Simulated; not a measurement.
## Structure search for Si3S2

These are results of an electronic-structure code, DFT PBE, scalar-relativistic, plane waves, PAW, not measurements. All cells share a 420 eV cutoff and Γ-centred k meshes spaced at most about 0.3 Å⁻¹ (about 0.25 or finer for metals, 2π included). No spin polarisation.

Energies over the elements count from the elements' standard structures at the same level, with no fitted energy shifts.

All energies are static (0 K, no zero-point motion). The comparison covers the computed candidates alone. Weakly bound directions are ill-defined at this level, which has no dispersion term (R-3m, P-3m1 at 20.9 Å³/atom), and this can change margins and order among such cells. The reference form of S is held partly by dispersion forces, which this level lacks.

Invented guesses were relaxed alike, and ends that match in structure were merged. ΔE counts from the first row. Coordination counts S atoms around Si (those within 1.25 times the shortest such distance or 1.15 times the sum of covalent radii; a plus sign parts nearer from farther groups; the shortest distance is added where it is long for a bond; a slash parts the counts of unlike sites). The ends were matched against large subsets of the Crystallography Open Database and the Materials Project, so a missing match doesn't prove that a structure is unreported.

| # | reached from | type and space group | atoms | Å³/atom | coordination | ΔE (meV/atom) | gap on mesh (eV) | in databases |
| --- | --- | --- | --- | --- | --- | --- | --- | --- |
| 1 | a relaxed cell, shaken at random and relaxed again | P-1 (No. 2) | 5 | 19.2 | Si 2 | 0 | 0.00 | no match |
| 2 | Bi2Se3 type (R-3m) | R-3m (No. 166) | 5 | 18.9 | Si 3 from 3.4 Å/6 | 100 | 0.00 | no match |
| 3 | Mg3As2 type (P-3m1) | P-3m1 (No. 164) | 5 | 20.9 | Si 3+1 from 3.8 Å/6 | 119 | 0.00 | no match |
| 4 | random cell | I4/mmm (No. 139) | 5 | 17.2 | Si 4/8 from 3.0 Å | 370 | 0.00 | no match |
| 5 | random cell | I4/mmm (No. 139) | 5 | 17.7 | Si 4/4 from 2.7 Å | 380 | 0.00 | no match |
| 6 | anti-A-type sesquioxide type (P-3m1) | P-3m1 (No. 164) | 5 | 17.2 | Si 1+3/6 from 3.1 Å | 446 | 0.00 | no match |
| 7 | Fe3Ge2 type (P-6m2) | P-6m2 (No. 187) | 5 | 17.6 | Si 5/6 from 2.9 Å | 534 | 0.00 | no match |
| 8 | random cell | Im-3m (No. 229) | 10 | 35.4 | Si 2 | 1022 | 0.00 | no match |
| 9 | Tl2F3 type (Pm-3m) | Pm-3m (No. 221) | 5 | 21.1 | Si 2 | 1090 | 0.00 | no match |

The lowest: Space group P-1 (No. 2), triclinic, a = 3.949 Å, b = 5.177 Å, c = 5.186 Å, α = 75.5°, β = 73.2°, γ = 74.4°. Si on a site of symmetry -1 is surrounded by 2 S at 2.45 Å and 4 Si at 2.49–2.51 Å; Si on a site of symmetry 1 has 2 S at 2.27 Å and 2 Si at 2.49–2.51 Å; around S lie 2 Si at 2.27 Å and 1 Si at 2.45 Å. Its energy over the elements is −0.04 eV/atom. Whether it is stable depends on the other phases of the system, which aren't compared here. An observed structure of this formula, if there is one, may be missing.

```
Si S
1.0
     3.94860    0.00000    0.00000
     1.39046    4.98670    0.00000
     1.49504    0.93158    4.87780
Si S
3 2
Direct
  0.00000 0.00000 0.00000
  0.49589 0.75990 0.24245
  0.50411 0.24010 0.75755
  0.56715 0.30036 0.29885
  0.43285 0.69964 0.70115
```

The second: Space group R-3m (No. 166), trigonal, a = 3.462 Å, c = 27.358 Å. Around Si on a site of symmetry -3m lie 6 S at 2.39 Å; around Si on a site of symmetry 3m lie 3 Si at 2.28 Å; around S lie 3 Si at 2.39 Å. Counting S atoms around Si, the first has Si 2 and the second has Si 3 from 3.4 Å/6. The first holds Si–Si chains (shortest 2.49 Å); the second holds Si–Si nets (shortest 2.28 Å). Cells relaxed within their symmetry can be saddle points. Some types were kept out of the candidates beforehand, so the set may lack a known form.
